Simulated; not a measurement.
Space group P4bm (No. 100). a = 5.793 Å, b = 5.793 Å, c = 5.046 Å, α = 90.00°, β = 90.00°, γ = 90.00°
```
atom  site  symmetry       x       y       z
  Si    4c       ..m  0.6475  0.8525  0.2492
  Ge    4c       ..m  0.7374  0.7626  0.7189
  Ir    2a       4.. 0.0000  0.0000  0.0338
```

Equation of state of this Si₂Ge₂Ir structure (not necessarily the ground state), with shape and atoms relaxed at each volume where symmetry leaves them free. It has no gap at any of these volumes. Theory: DFT PBE, scalar-relativistic, plane waves, PAW.

Settings: cutoff 420 eV, Γ-centred mesh 6×6×6 on the computed 10-atom cell, Gaussian smearing of 0.10 eV; no spin polarisation.

| V (Å³/atom) | E − E(largest V) (meV/atom) | P (GPa) |
| --- | --- | --- |
| 14.903 | 41.88 | 16.74 |
| 15.411 | -1.87 | 11.07 |
| 15.919 | -29.56 | 6.87 |
| 16.427 | -46.90 | 3.64 |
| 16.935 | -52.65 | 0.01 |
| 17.443 | -47.42 | -3.26 |
| 17.951 | -32.43 | -6.07 |
| 18.629 | 0.00 | -9.06 |

Problem. Fit a third-order Birch–Murnaghan equation, E = E0 + (9V0B0/16)·[(x − 1)³B0' + (x − 1)²(6 − 4x)] with x = (V0/V)^(2/3), to E(V).

Solution. V0 = 16.93 Å³/atom, B0 = 109 GPa, B0' = 2.1.

Spin-orbit coupling is left out, which matters for the bands of heavy elements.

The cell was found from a proposed guess, not taken from experiment.

Of two of the runs behind this (PBE cell relaxation; inputs of 10 atoms), the shorter took 60 s of wall time and the longer 4.3 min, on one thread of Intel Xeon Platinum 8375C (Ice Lake). Launch command: `dft run input.yaml --threads 1 --pin off --max-ram 2560MiB --backend cpu --events-out ev --progress --plain --runs-dir out`. The hosts were shared, so the times are rough. The program was a development build.
